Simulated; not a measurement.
This log comes from an electronic-structure code, run on an ordered 8-atom cell of AlBP2 on the zincblende lattice (P-4m2). The cell was relaxed beforehand with r2SCAN.

Structure:
```
CELL_PARAMETERS angstrom
3.49563 0.00000 0.00000
0.00000 3.49563 0.00000
0.00000 0.00000 10.35880
ATOMIC_POSITIONS crystal
B 0.50000 0.00000 0.89474
P 0.50000 0.50000 0.00000
B 0.00000 0.50000 0.10526
P 0.00000 0.00000 0.21011
Al 0.50000 0.00000 0.35650
P 0.50000 0.50000 0.50000
Al 0.00000 0.50000 0.64350
P 0.00000 0.00000 0.78989
```

The output, standing remarks left out:
```
Functional definition: r2SCAN
Crystal: 8 atoms, lattice volume = 126.579 Å³
Basis set: ecut = 500 eV, 3205 PW (Γ)
Bands: 24, of which v1, the nominal top of the filled ones, is band 16 counted from 1 (15 counted from 0)
Symmetry: 8 space group operations
k-points: 32 of 72 (irreducible under 2 space group operations, time reversal used)
Free energy (F): -4433.562997 eV
Fermi energy:    7.242834 eV
--- Band table (eV; the first three rows and the last of 32) ---
  k-point 0: bands = […, 4.5371, 5.7048, 5.7048, 6.7170, 7.2428, 7.2428, 8.0823, 8.2554, 9.4660, 9.4928, …]
  k-point 1: bands = […, 4.9128, 5.8363, 5.9511, 5.9511, 6.9694, 6.9694, 8.1327, 8.2002, 9.4031, 10.0136, …]
  k-point 2: bands = […, 4.6544, 4.8029, 5.5493, 5.8760, 6.2355, 7.1551, 8.6671, 9.4084, 10.4099, 10.4629, …]
  k-point 31: bands = […, 2.6711, 2.7445, 3.3024, 3.3024, 3.3503, 3.4149, 8.7825, 9.6833, 9.7430, 9.9367, …]
--- Dielectric response (ions clamped): 3 representative field directions + reference, inside a basis on a mesh of 576 k-points ---
  ε∞ (high-frequency dielectric tensor):
        8.759238     0.000000     0.000000
        0.000000     8.759238     0.000000
        0.000000     0.000000     8.657259
  Born effective charges Z* (e; rows j = field, columns β = displacement):
    site 0:
         0.84533    0.00000    0.00000
         0.00000    0.43031    0.00000
         0.00000    0.00000    0.19609
    site 1:
        -0.21268    0.00000    0.00000
         0.00000   -0.21268    0.00000
         0.00000    0.00000   -0.02540
    site 2:
         0.43031    0.00000    0.00000
         0.00000    0.84533    0.00000
         0.00000    0.00000    0.19609
    site 3:
        -1.48873    0.00000    0.00000
         0.00000   -1.38333    0.00000
         0.00000    0.00000   -1.38100
    site 4:
         1.85381    0.00000    0.00000
         0.00000    1.97548    0.00000
         0.00000    0.00000    2.57837
    site 5:
        -2.02020    0.00000    0.00000
         0.00000   -2.02020    0.00000
         0.00000    0.00000   -2.76153
    site 6:
         1.97548    0.00000    0.00000
         0.00000    1.85381    0.00000
         0.00000    0.00000    2.57837
    site 7:
        -1.38333    0.00000    0.00000
         0.00000   -1.48873    0.00000
         0.00000    0.00000   -1.38100
  ε∞ is read to err by 4.5e-2, Z* by 2.0e-2 e
```

Q: Write the input file that gave this output.

A:
```yaml
crystal:
  # lattice and atoms as above
kpoints:
  mp_grid: { grid: [6, 6, 2] }
hamiltonian:
  xc: r2scan
scf:
  occupations: { method: fixed }
dielectric: {}
```
A response with clamped ions alone is the dielectric block. This is the file that was run; thresholds and some counts can't be read off the log exactly.

Command: `dft run input.yaml --threads 4 --pin off --max-ram 6451MiB --backend cpu --events-out ev --progress --plain --runs-dir out`. It took 84 s on 4 threads of Arm Neoverse V1 (shared host); peak host memory 1.5 GiB.

Spin-unpolarised throughout. Whether this structure exists isn't addressed.
